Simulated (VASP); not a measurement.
# SnSe₂: gap renormalisation by electron-phonon coupling, 8 variants

SnSe₂, P-3m1 (no. 164), 3 atoms in the cell. LDA, electron-phonon self-energy by perturbation theory (Fan-Migdal and Debye-Waller); PAW potentials Sn_d, Se (LDA set).

| Variation | Zero-point change of the fundamental gap (meV) | Change of the fundamental gap at 300 K (meV) | Gap without the coupling (eV) |
|---|---|---|---|
| as recommended | -55.0 | -140.4 | 0.478 |
| pseudo matrix elements (VDQ) | -54.5 | -137.3 | 0.478 |
| adiabatic self-energy | -29.3 | -113.4 | 0.478 |
| five broadenings in one run (0.005 eV shown) | -60.4 | -149.2 | 0.478 |
| sums over more and more bands in one run (193 bands shown, pseudo matrix elements) | -54.7 | -139.2 | 0.478 |
| acoustic sum rule applied otherwise | -55.0 | -140.4 | 0.478 |
| no dipole term in the potential | -41.7 | -116.5 | 0.478 |
| no dipole terms at all | -43.9 | -127.4 | 0.478 |

Limits: Runs without spin-orbit coupling miss its shifts and splittings of the bands, which are large with heavy elements; in a polar crystal the result changes slowly with the q mesh; points of the mesh where the interpolated phonons come out imaginary (near Gamma, with a small supercell) are skipped; the supercell of the potential isn't shown to be converged; the gap is that between points of the mesh, which can miss the true band edges, and the mesh isn't shown to be converged; the force constants come from a small supercell.

## Input of the first row

INCAR.step1:
```
SYSTEM = SnSe2
ALGO = Normal
EDIFF = 1E-8
EDIFFG = -0.001
EFERMI = MIDGAP
ENCUT = 320
GGA = CA
IBRION = 2
ISIF = 3
ISMEAR = 0
LASPH = .True.
LCHARG = .False.
LREAL = .False.
LWAVE = .False.
NELM = 100
NSW = 60
PREC = Accurate
SIGMA = 0.01
```

INCAR.step2, as INCAR.step1 but for:
```
- EDIFFG = -0.001
- IBRION = 2
- ISIF = 3
- NSW = 60
+ LEPSILON = .True.
```

INCAR.step3:
```
SYSTEM = SnSe2
ALGO = Normal
EDIFF = 1E-6
EFERMI = MIDGAP
ELPH_POT_GENERATE = .True.
ELPH_POT_LATTICE = 3.8010694897 0.0000000000 -0.0000000000 -1.9005347449 3.2918227396 0.0000000000 0.0000000000 0.0000000000 5.8661666464
ENCUT = 320
GGA = CA
IBRION = 6
ISMEAR = 0
KPAR = 4
LASPH = .True.
LCHARG = .False.
LREAL = .False.
LWAVE = .False.
NELM = 100
NFREE = 2
NSW = 1
PHON_BORN_CHARGES = 5.25524 0.00000 0.00000 0.00000 5.25524 0.00000 0.00000 0.00000 2.73896 -2.62762 0.00000 0.00000 0.00000 -2.62762 0.00000 0.00000 0.00000 -1.36948 -2.62762 0.00000 0.00000 0.00000 -2.62762 0.00000 0.00000 0.00000 -1.36948
PHON_DIELECTRIC = 14.92958 0.00000 0.00000 0.00000 14.92958 0.00000 0.00000 0.00000 17.47503
POTIM = 0.015
PREC = Accurate
SIGMA = 0.01
```

INCAR.step4:
```
SYSTEM = SnSe2
ALGO = Normal
EDIFF = 1E-8
EFERMI = MIDGAP
ELPH_IGNORE_IMAG_PHONONS = .True.
ELPH_MODE = RENORM
ELPH_NBANDS = -2
ELPH_SELFEN_DELTA = 0.01
ELPH_SELFEN_TEMPS = 0 100 200 300 400 500 600
ENCUT = 320
GGA = CA
ISMEAR = 0
KPAR = 8
LASPH = .True.
LCHARG = .False.
LREAL = .False.
LWAVE = .False.
NELM = 100
PREC = Accurate
SIGMA = 0.01
```

KPOINTS.step1:
```
k-points
0
Gamma
  9 9 5
```

KPOINTS.step2:
```
k-points
0
Gamma
  10 10 6
```

KPOINTS.step3:
```
Automatic mesh
0
Gamma
  2 2 3
  0 0 0
```

KPOINTS.step4:
```
k-points
0
Gamma
  6 6 3
```

KPOINTS_ELPH:
```
Automatic mesh
0
Gamma
  6 6 4
  0 0 0
```

POSCAR.step1:
```
SnSe2
1.0
    3.8110000000      0.0000000000      0.0000000000
   -1.9055000000      3.3004228138      0.0000000000
    0.0000000000      0.0000000000      6.1360000000
Sn Se
1 2
Direct
    0.0000000000      0.0000000000      0.0000000000
    0.6666666667      0.3333333333      0.7510000000
    0.3333333333      0.6666666667      0.2490000000
```

POSCAR.step2:
```
Sn Se
 1.0000000000000000
     3.8010694897052257    0.0000000000000000   -0.0000000000000001
    -1.9005347448526129    3.2918227396123907    0.0000000000000000
    -0.0000000000000000    0.0000000000000003    5.8661666464354774
 Sn  Se
   1   2
Direct
  0.0000000000000000  0.0000000000000000  0.0000000000000000
  0.6666666667000031  0.3333333332999970  0.7309457613447423
  0.3333333332999970  0.6666666667000030  0.2690542386552577
```

POSCAR.step3:
```
Sn Se
 1.0000000000000000
     7.6021389794104515    0.0000000000000000    0.0000000000000000
    -3.8010694897052257    6.5836454792247814    0.0000000000000000
     0.0000000000000000    0.0000000000000000    5.8661666464354774
 Sn  Se
   4   8
Direct
  0.0000000000000000  0.0000000000000000  0.0000000000000000
  0.0000000000000000  0.4999999999999999  0.0000000000000000
  0.4999999999999999  0.0000000000000000  0.0000000000000000
  0.4999999999999999  0.4999999999999999  0.0000000000000000
  0.3333333333500016  0.1666666666499985  0.7309457613447423
  0.3333333333500016  0.6666666666499986  0.7309457613447423
  0.8333333333500016  0.1666666666499985  0.7309457613447423
  0.8333333333500016  0.6666666666499986  0.7309457613447423
  0.1666666666499985  0.3333333333500015  0.2690542386552577
  0.1666666666499985  0.8333333333500015  0.2690542386552577
  0.6666666666499985  0.3333333333500015  0.2690542386552577
  0.6666666666499985  0.8333333333500015  0.2690542386552577
```

Commands (each step's output is kept before the next begins):
```
cat potpaw_LDA.64/Sn_d/POTCAR potpaw_LDA.64/Se/POTCAR > POTCAR
cp INCAR.step1 INCAR
cp KPOINTS.step1 KPOINTS
cp POSCAR.step1 POSCAR
mpirun -np 8 vasp_std > vasp.out
cp CONTCAR POSCAR
cp INCAR.step2 INCAR
cp KPOINTS.step2 KPOINTS
cp POSCAR.step2 POSCAR
mpirun -np 8 vasp_std > vasp.out
cp INCAR.step3 INCAR
cp KPOINTS.step3 KPOINTS
cp POSCAR.step3 POSCAR
mpirun -np 8 vasp_std > vasp.out
cp CONTCAR_ELPH POSCAR
cp INCAR.step4 INCAR
cp KPOINTS.step4 KPOINTS
mpirun -np 8 vasp_std > vasp.out
```

Changes of the last row against the first:
```
(step 4)
+ ELPH_LR = 0
+ IFC_LR = 0
```

VASP 6.6.1 took 622 s on 8 cores (Intel Xeon Platinum 8259CL @ 2.50GHz (Skylake/Cascade Lake)), a shared host.
